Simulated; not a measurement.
# Barriers and T(E) in Si/CdF2/Be

Aim: where the metal's Fermi level sits in the semiconductor's gap in Si/CdF2/Be, and what the stack passes. The semiconductor is Si diamond(111), undoped, with its far face capped by hydrogen, and the metal is Be hcp(0001) sqrt3 x sqrt3, with CdF2 fluorite(111) between them (whole trilayers). After relaxation the nearest pair at the metal is Be–F at 1.78 Å, along the normal. The common net has a side of 3.868 Å, which strains the semiconductor by +0.0 %, the layer between by -0.4 % and the metal by -1.2 %, against typed lattice constants near PBE's. The first steps treat the bulk crystals alone.

Program: an electronic-structure code. Level of theory: PBE DFT, plane waves, PAW files, in the first sound run; inputs show where later runs differ. Results are calculated unless marked as measured.

## (1) The starting structure

Symmetry: Fd-3m, No. 227, cubic system. The conventional cell has a = 5.470 Å, b = 5.470 Å, c = 5.470 Å, α = 90.00°, β = 90.00°, γ = 90.00°. Si has 4 Si at 2.37 Å nearest.

## (2) Layer spacing of the electrode, electrode Si diamond(111), k-mesh 12×12×3

The electrode is held to the junction's net and relaxed along the normal; its spacing is used for the ideal lead layers.

File input.yaml:

```yaml
crystal:
  lattice:
    - [3.868, 0.0, 0.0]
    - [-1.934, 3.3497862618, 0.0]
    - [0.0, 0.0, 9.474102032]
  atoms:
    - { symbol: Si, position: [0.0, 0.0, 0.0] }
    - { symbol: Si, position: [0.0, 0.0, 0.25] }
    - { symbol: Si, position: [0.3333333333, 0.6666666667, 0.3333333333] }
    - { symbol: Si, position: [0.3333333333, 0.6666666667, 0.5833333333] }
    - { symbol: Si, position: [0.6666666667, 0.3333333333, 0.6666666667] }
    - { symbol: Si, position: [0.6666666667, 0.3333333333, 0.9166666667] }
kpoints:
  mp_grid: { grid: [12, 12, 3] }
scf:
  occupations: { method: fermi_dirac, width: 0.1 }
  max_iter: 150
hamiltonian:
  xc: pbe
relax:
  f_tol: 0.01
  max_steps: 40
  cell: { fix: [a, b, angles] }
```

The run is started by

```
> dft run input.yaml --threads 4 --pin off --max-ram 16384MiB --backend cpu --events-out ev --progress --plain --runs-dir out
```

Numbers of over 12 decimals in the logs are rounded to 6 here.

The program printed:

```text
Engine: dft, aarch64-unknown-linux-gnu
Pseudopotentials: kind: paw
Pseudopotential: Si, paw, valence charge 4, recommended cutoff 420 eV (normal), Si.paw
Functional definition: PBE
  parameter kappa = 0.804
  parameter beta = 0.066725
  exchange = pbe_x(kappa = kappa, mu = beta*pi^2/3)
  correlation = pbe_c(beta = beta)
Crystal: 6 atoms, lattice volume = 122.756 Å³
Basis set: ecut = 420 eV, 2431 PW (Γ), exchange–correlation on 54×54×128 points (8 copies of the dense FFT grid, shifted against one another)
Bands: 18, of which v1, the nominal top of the filled ones, is band 12 counted from 1 (11 counted from 0)
Symmetry: 36 space group operations
Space group: R-3m (ITA 166), of the structure as read, at distance tolerance 5.0e-5 Å
k-points: 50 of 432
Non-local potential: Si, projectors of the file, l = 0: 2, l = 1: 2, l = 2: 2
PAW form: soft (Blöchl's): semilocal exchange-correlation on the pseudo side does not see the compensation charge
PAW one-centre angular grid: Si, 110 points (default); XC on 64 Gauss nodes
Initial density: superposition of atomic densities (neutral atoms: chi_scale 0, normalization atom), corrected by the library's trained network
Initial wavefunctions: pseudopotential atomic-orbital guess
Functional: x = pbe(κ = 0.804, μ = 0.219515), c = pbe(β = 0.066725)
SCF iter   1: F=—  HF=-3814.860064 eV  |F-HF|=—  |Δ(HF+E_count)|=         —  Δρ=1.29e-3  dr2=1.36e-3  ethr=1.77e-3  ⟨swp⟩=6.6  Hψ=5602  notcnv=0
preconditioner: auto → Resta (q_TF=auto, 2.079 Å⁻¹)  ε∞=5.4  [insulator: Δε(μ)=0.737 eV  Ē_g=7.830 eV  σ=0.100 eV  W_gap=0.95  n_scr=24 (ndim 8)  ℏωp=16.4 eV  f_vac=0.000  D(μ)=0.04/eV (n_scr^D=0)  ε∞_Penn≈5.4]
SCF iter   2: F=—  HF=-3814.861012 eV  |F-HF|=—  |Δ(HF+E_count)|=   9.48e-4  Δρ=6.96e-4  dr2=4.14e-4  ethr=5.68e-6  ⟨swp⟩=2.3  Hψ=1814  notcnv=0
SCF iter   3: F=—  HF=-3814.861168 eV  |F-HF|=—  |Δ(HF+E_count)|=   1.56e-4  Δρ=8.37e-5  dr2=1.12e-5  ethr=1.73e-6  ⟨swp⟩=2.0  Hψ=1500  notcnv=0
SCF iter   4: F=—  HF=-3814.861179 eV  |F-HF|=—  |Δ(HF+E_count)|=   1.06e-5  Δρ=2.15e-5  dr2=9.43e-7  ethr=4.66e-8  ⟨swp⟩=2.0  Hψ=1500  notcnv=0
iter 5 did not close the SCF: its close was put off for the readings that it lacked (scf_convergence_deferred on its scf_iter line)
SCF iter   5: F=-3814.861179 eV  HF=-3814.861179 eV  |F-HF|=2.62e-8  |Δ(HF+E_count)|=   9.27e-7  Δρ=4.84e-6  dr2=1.59e-8  ethr=3.93e-9  ⟨swp⟩=2.0  Hψ=1496  notcnv=0
SCF iter   6: F=-3814.861179 eV  HF=-3814.861179 eV  |F-HF|=8.91e-11  |Δ(HF+E_count)|=   3.07e-8  Δρ=1.61e-6  dr2=2.12e-9  ethr=6.62e-11  ⟨swp⟩=2.1  Hψ=3017  notcnv=0
SCF 1 converged in 6 iterations: F = -3814.861179 eV  dr2 = 2.12e-9
  greatest PAW one-centre occupation: 0.633 electrons in one spin orbital (limit 2), on the Si atom at site 5 (counted from 0), in its partial waves of l = 0
relax step   1: F+E_penalty+E_count = -3814.86117947 eV  Δ(F+E_penalty+E_count) = +0.000e0 eV  max|allowed force component| = 7.205e-4 eV/Å  Δτ_max = 0.0000 Å  P = +0.003 GPa  Ω = 122.756 Å³  fix = [a, b, alpha, beta, gamma]  reactions: a +0.005, b +0.005 GPa  (6 SCF iters, dr2 threshold 1.00e-7 eV, accepted)
Initial density: handed on by an earlier stage of this run
Initial wavefunctions: pseudopotential atomic-orbital guess (no wavefunctions were taken with the density)
iter 1 solved again at ethr=5.58e-8 eV; its pass at ethr=3.10e-3 eV (dr2=1.34e-5 eV) is discarded
SCF iter   1: F=—  HF=-3814.861178 eV  |F-HF|=—  |Δ(HF+E_count)|=         —  Δρ=1.44e-6  dr2=1.24e-9  ethr=5.58e-8  ⟨swp⟩=3.2  Hψ=8277  notcnv=0
eigensolver tolerance schedule: the retry pair's looser diagonalisation over-reported the residual by 10805.23 of it (diagonalisation noise at 0.24 of the residual, at the tolerance the schedule requests for it); recorded, not acted on — ethr = c·dr2/N_el stays at c = 1.0e-1
preconditioner: auto → Resta (q_TF=auto, 2.079 Å⁻¹)  ε∞=5.4  [insulator: Δε(μ)=0.739 eV  Ē_g=7.831 eV  σ=0.100 eV  W_gap=0.95  n_scr=24 (ndim 8)  ℏωp=16.4 eV  f_vac=0.000  D(μ)=0.04/eV (n_scr^D=0)  ε∞_Penn≈5.4]
SCF iter   2: F=—  HF=-3814.861179 eV  |F-HF|=—  |Δ(HF+E_count)|=   1.64e-6  Δρ=1.12e-6  dr2=1.09e-9  ethr=5.16e-12  ⟨swp⟩=3.2  Hψ=2073  notcnv=0
SCF iter   3: F=—  HF=-3814.861179 eV  |F-HF|=—  |Δ(HF+E_count)|=  1.06e-10  Δρ=4.08e-7  dr2=1.46e-10  ethr=4.54e-12  ⟨swp⟩=2.0  Hψ=1247  notcnv=0
SCF iter   4: F=-3814.861179 eV  HF=-3814.861179 eV  |F-HF|=4.55e-13  |Δ(HF+E_count)|=  3.77e-11  Δρ=1.71e-8  dr2=1.74e-13  ethr=1.00e-12  ⟨swp⟩=4.0  Hψ=2906  notcnv=0
SCF 2 converged in 4 iterations: F = -3814.861179 eV  dr2 = 1.74e-13
relax step   2: F+E_penalty+E_count = -3814.86117947 eV  Δ(F+E_penalty+E_count) = -2.838e-10 eV  max|allowed force component| = 7.204e-4 eV/Å  Δτ_max = 0.0000 Å  P = +0.003 GPa  Ω = 122.756 Å³  fix = [a, b, alpha, beta, gamma]  reactions: a +0.005, b +0.005 GPa  stress off target by 1.20e-3 GPa on what of the cell is left free  SCF on the basis re-selected at this cell (its energy is not comparable with the rows above)  (4 SCF iters)
basis re-selected at this cell: Δ(F+E_penalty+E_count) = -2.838e-10 eV, ΔP = +0.000 GPa vs the last step (what re-selecting the basis moved, of the pressure what is left beyond the Pulay correction that the steps carried, after the strain that the cell walked since its last selection, with what the two solves' SCF thresholds leave and, on support functions, any second-order correction that the steps lacked; it is no  [...]
SCF converged after 4 iterations
Free energy (F): -3814.861179 eV
Harris-Foulkes:  -3814.861179 eV  (|F-HF|=4.55e-13)
Internal energy: -3814.858964 eV  (E = F + TS)
E sigma→0 (E₀):  -3814.860071 eV
Entropy (-TS):   -0.002216 eV (-0.369 meV/atom)
Fermi energy:    6.322458 eV
--- Per-component energies (eV) ---
  E_band       = 24.043848
  E_kinetic    = 240.400167
  E_local      = -168.417912  (includes V_loc(G=0)·N_el)
  E_nonlocal   = 155.251767
  E_hartree    = 45.515315
  E_xc         = -330.364243
  E_vxc        = -279.456073  (∫ρ·V_xc dr)
  E_paw        = -3076.584018  (= ΣΔE_a)
  E_vpaw       = -14.764767  (= ΣTr[D̂ρ^β])
  E_aug_tail   = 0.000038  (compensation charges beyond the density's cutoff)
  E_ewald      = -680.660077
  E_smearing   = -0.002216  (= −TS)
  E_closure    = 0.000000  (closes the sum)
  Σ components = -3814.861179   (vs F -3814.861179, Δ=0.00e0)
--- Forces (eV/Å), atoms counted from 1 ---
  atom   1  Si     0.00000000     0.00000000    -0.00072036
  atom   2  Si    -0.00000000    -0.00000000     0.00072036
  atom   3  Si    -0.00000000     0.00000000    -0.00072036
  atom   4  Si     0.00000000    -0.00000000     0.00072036
  atom   5  Si     0.00000000     0.00000000    -0.00072036
  atom   6  Si     0.00000000    -0.00000000     0.00072036
  max |Σ_I F_I| component: 1.85e-17 eV/Å
--- Stress (GPa, compression-positive) ---
        0.004993      -0.000000       0.000000
       -0.000000       0.004993      -0.000000
        0.000000       0.000000      -0.001198
  P = ⅓ Tr σ = 0.0029 GPa (0.029 kbar)
--- Relaxed structure (1 steps of the walk, 1 accepted, 1 SCFs on fresh bases) ---
  F+E_penalty+E_count = -3814.86117947 eV   max|allowed force component| = 7.204e-4 eV/Å   (the final SCF, on the basis selected at the relaxed cell)
  cell:  # Å, volume = 122.7557 Å³
    - [3.868000, 0.0, 0.0]
    - [-1.934000, 3.349786, 0.0]
    - [0.0, 0.0, 9.474102032]
  atoms:
    - { symbol: Si, position: [0.0, 0.0, 0.0] }
    - { symbol: Si, position: [0.0, 0.0, 0.250000] }
    - { symbol: Si, position: [0.333333, 0.666667, 0.333333] }
    - { symbol: Si, position: [0.333333, 0.666667, 0.583333] }
    - { symbol: Si, position: [0.666667, 0.333333, 0.666667] }
    - { symbol: Si, position: [0.666667, 0.333333, 0.916667] }
```

It took 3.3 s on 4 threads of Arm Neoverse V2, shared host; peak memory 0.44 GiB.

Little changed from the start: no atom moved by 0.005 Å and no cell edge by 0.1 %.

This step gave:

| Quantity | Value |
| --- | --- |
| free energy | -3814.8612 eV |
| Fermi energy | 6.322 eV |
| pressure | 0.002930 GPa |

## (3) Layer spacing of the electrode, electrode Be hcp(0001) sqrt3 x sqrt3, k-mesh 12×12×9

System of this step: Be. The structure is hexagonal, space group P6_3/mmc (No. 194). Conventional cell: a = 2.233 Å, b = 2.233 Å, c = 3.600 Å, α = 90.00°, β = 90.00°, γ = 120.00°. Nearest to Be lie 12 Be at 2.21 to 2.23 Å.

The electrode is held to the junction's net and relaxed along the normal; its spacing is used for the ideal lead layers.

input.yaml, the sections that differ from step 2:

```yaml
crystal:
  lattice:
    - [3.868, 0.0, 0.0]
    - [-1.934, 3.3497862618, 0.0]
    - [0.0, 0.0, 3.5996442866]
  atoms:
    - { symbol: Be, position: [0.66666667, 0.33333333, 0.0] }
    - { symbol: Be, position: [0.0, 0.0, 0.0] }
    - { symbol: Be, position: [0.33333333, 0.66666667, 0.0] }
    - { symbol: Be, position: [0.0, 0.66666667, 0.5] }
    - { symbol: Be, position: [0.33333333, 0.33333333, 0.5] }
    - { symbol: Be, position: [0.66666667, 0.0, 0.5] }
kpoints:
  mp_grid: { grid: [12, 12, 9] }
# scf, hamiltonian, relax: as in step 2
```

The program printed:

```text
[...]
Crystal: 6 atoms, lattice volume = 46.640 Å³
Basis set: ecut = 420 eV, 901 PW (Γ), exchange–correlation on 54×54×50 points (8 copies of the dense FFT grid, shifted against one another)
Bands: 12, of which v1, the nominal top of the filled ones, is band 6 counted from 1 (5 counted from 0)
Symmetry: 72 space group operations
[...]
k-points: 95 of 1296
[...]
SCF iter   1: F=—  HF=-556.566258 eV  |F-HF|=—  |Δ(HF+E_count)|=         —  Δρ=1.48e-3  dr2=7.17e-4  ethr=1.77e-3  ⟨swp⟩=5.4  Hψ=6724  notcnv=0
[...]
SCF iter   6: F=-556.566163 eV  HF=-556.566163 eV  |F-HF|=3.41e-13  |Δ(HF+E_count)|=  1.80e-11  Δρ=2.60e-8  dr2=2.34e-13  ethr=1.00e-12  ⟨swp⟩=1.0  Hψ=2634  notcnv=0
SCF 1 converged in 6 iterations: F = -556.566163 eV  dr2 = 2.34e-13
[...]
relax step   1: F+E_penalty+E_count = -556.56616348 eV  Δ(F+E_penalty+E_count) = +0.000e0 eV  max|allowed force component| = 1.110e-16 eV/Å  Δτ_max = 0.0000 Å  P = +1.977 GPa  Ω = 46.640 Å³  fix = [a, b, alpha, beta, gamma]  reactions: a +4.783, b +4.783 GPa  (6 SCF iters, dr2 threshold 1.00e-7 eV, accepted)
Crystal: 6 atoms, lattice volume = 46.302 Å³
Basis set: ecut = 420 eV, 899 PW (Γ), exchange–correlation on 54×54×50 points (8 copies of the dense FFT grid, shifted against one another)
[...]
SCF iter   3: F=-556.570928 eV  HF=-556.570928 eV  |F-HF|=8.81e-10  |Δ(HF+E_count)|=   8.05e-6  Δρ=5.95e-6  dr2=5.99e-9  ethr=5.00e-9  ⟨swp⟩=3.0  Hψ=3799  notcnv=0
SCF 2 converged in 3 iterations: F = -556.570928 eV  dr2 = 5.99e-9
[...]
relax step   2: F+E_penalty+E_count = -556.57092798 eV  Δ(F+E_penalty+E_count) = -4.764e-3 eV  max|allowed force component| = 1.172e-16 eV/Å  Δτ_max = 0.0000 Å  P = +2.979 GPa  Ω = 46.302 Å³  energy of the carried Pulay correction = +9.304e-5 eV  fix = [a, b, alpha, beta, gamma]  reactions: a +4.856, b +4.856 GPa  (3 SCF iters, dr2 threshold 6.00e-7 eV, accepted)
Crystal: 6 atoms, lattice volume = 46.211 Å³
[...]
SCF iter   3: F=-556.571170 eV  HF=-556.571170 eV  |F-HF|=6.30e-11  |Δ(HF+E_count)|=   6.07e-7  Δρ=1.56e-6  dr2=3.66e-10  ethr=5.00e-9  ⟨swp⟩=3.0  Hψ=2692  notcnv=0
SCF 3 converged in 3 iterations: F = -556.571170 eV  dr2 = 3.66e-10
[...]
relax step   3: F+E_penalty+E_count = -556.57116964 eV  Δ(F+E_penalty+E_count) = -2.417e-4 eV  max|allowed force component| = 1.018e-16 eV/Å  Δτ_max = 0.0000 Å  P = +3.259 GPa  Ω = 46.211 Å³  energy of the carried Pulay correction = +1.184e-4 eV  fix = [a, b, alpha, beta, gamma]  reactions: a +4.880, b +4.880 GPa  (3 SCF iters, dr2 threshold 6.00e-7 eV, accepted)
Basis set: ecut = 420 eV, 899 PW (Γ), exchange–correlation on 54×54×48 points (8 copies of the dense FFT grid, shifted against one another)
[...]
SCF iter   4: F=-556.571062 eV  HF=-556.571062 eV  |F-HF|=6.82e-13  |Δ(HF+E_count)|=   2.19e-9  Δρ=7.38e-8  dr2=1.10e-12  ethr=1.00e-12  ⟨swp⟩=2.0  Hψ=3827  notcnv=0
SCF 4 converged in 4 iterations: F = -556.571062 eV  dr2 = 1.10e-12
relax step   4: F+E_penalty+E_count = -556.57106216 eV  Δ(F+E_penalty+E_count) = +1.075e-4 eV  max|allowed force component| = 1.121e-16 eV/Å  Δτ_max = 0.0000 Å  P = +3.255 GPa  Ω = 46.211 Å³  fix = [a, b, alpha, beta, gamma]  reactions: a +4.878, b +4.878 GPa  stress off target by 9.55e-3 GPa on what of the cell is left free  SCF on the basis re-selected at this cell (its energy is not comparable with the rows above)  (4 SCF iters)
basis re-selected at this cell: Δ(F+E_penalty+E_count) = +1.075e-4 eV, ΔP = -0.004 GPa vs the last step (what re-selecting the basis moved, of the pressure what is left beyond the Pulay correction that the steps carried, after the strain that the cell walked since its last selection, with what the two solves' SCF thresholds leave and, on support functions, any second-order correction that the steps lacked; it is no measure of the basis error at this ecutwfc). The dense FFT grid was sized anew with the basis: this SCF ran on 27×27×24 points, the steps before it on 27×27×25, so part of this shift can come from that change (see relax.cell in the input reference). [rest of the remark cut]
SCF converged after 4 iterations
Free energy (F): -556.571062 eV
[...]
Internal energy: -556.559542 eV  (E = F + TS)
E sigma→0 (E₀):  -556.565302 eV
Entropy (-TS):   -0.011521 eV (-1.920 meV/atom)
Fermi energy:    8.437521 eV
[...]
--- Stress (GPa, compression-positive) ---
        4.877520       0.000000      -0.000000
       -0.000000       4.877520       0.000000
       -0.000000       0.000000       0.009546
  P = ⅓ Tr σ = 3.2549 GPa (32.549 kbar)
--- Relaxed structure (3 steps of the walk, 3 accepted, 1 SCFs on fresh bases) ---
[...]
cell:  # Å, volume = 46.2109 Å³
    - [3.868000, 0, 0]
    - [-1.934000, 3.349786, 0]
    - [0, 0, 3.566486]
  atoms:
    - { symbol: Be, position: [0.666667, 0.333333, 0] }
    - { symbol: Be, position: [0, 0, 0] }
    - { symbol: Be, position: [0.333333, 0.666667, 0] }
    - { symbol: Be, position: [0, 0.666667, 0.5] }
    - { symbol: Be, position: [0.333333, 0.333333, 0.5] }
    - { symbol: Be, position: [0.666667, 0, 0.5] }
```

The job ended after 2.6 s (4 threads; peak memory 0.35 GiB; 9.4 s of CPU time).

Relaxation path:

| step | energy less that of the first step (eV) | largest force component (eV/Å) | pressure (GPa) | volume (Å³) |
| --- | --- | --- | --- | --- |
| 1 | 0.0000 | 0.0000 | 1.98 | 46.64 |
| 2 | -0.0048 | 0.0000 | 2.98 | 46.30 |
| 3 | -0.0050 | 0.0000 | 3.26 | 46.21 |
| 4* | -0.0049 | 0.0000 | 3.25 | 46.21 |

Relaxation steps marked * repeat the geometry before them on a plane-wave basis chosen anew for their cell, so energy and pressure can jump there.

The run keeps the 72 symmetry operations that it works with, so distortions that break them were not tested.

| cell as run | before | after | change |
| --- | --- | --- | --- |
| a (Å) | 3.868 | 3.868 | -0.0 % |
| b (Å) | 3.868 | 3.868 | -0.0 % |
| c (Å) | 3.600 | 3.566 | -0.9 % |
| volume (Å³/atom) | 7.77 | 7.70 | -0.9 % |

The relaxed structure:

```cif
data_structure
_symmetry_space_group_name_H-M 'P 1'
_symmetry_Int_Tables_number 1
_cell_length_a 3.8680
_cell_length_b 3.8680
_cell_length_c 3.5665
_cell_angle_alpha 90.000
_cell_angle_beta 90.000
_cell_angle_gamma 120.000
_cell_volume 46.21
loop_
_atom_site_label
_atom_site_type_symbol
_atom_site_fract_x
_atom_site_fract_y
_atom_site_fract_z
_atom_site_occupancy
Be1 Be 0.66667 0.33333 0.00000 1
Be2 Be 0.00000 0.00000 0.00000 1
Be3 Be 0.33333 0.66667 0.00000 1
Be4 Be 0.00000 0.66667 0.50000 1
Be5 Be 0.33333 0.33333 0.50000 1
Be6 Be 0.66667 0.00000 0.50000 1
```

Numbers from this step:

```
free energy  : -556.5711 eV
Fermi energy : 8.438 eV
pressure     : 3.255 GPa
```

The cell shrank by 0.9 % in volume.

(Continued in part 2 of 5.)

[Logs are printed without paths, hosts, clocks, repeated set-up lines and the standing remarks that a program may print on its own settings, such as how far it seeks lower states.]

[Hosts, paths, dates, database ids (printed as entryN), source tags and the programs' standing remarks are cut or masked in the printed files.]
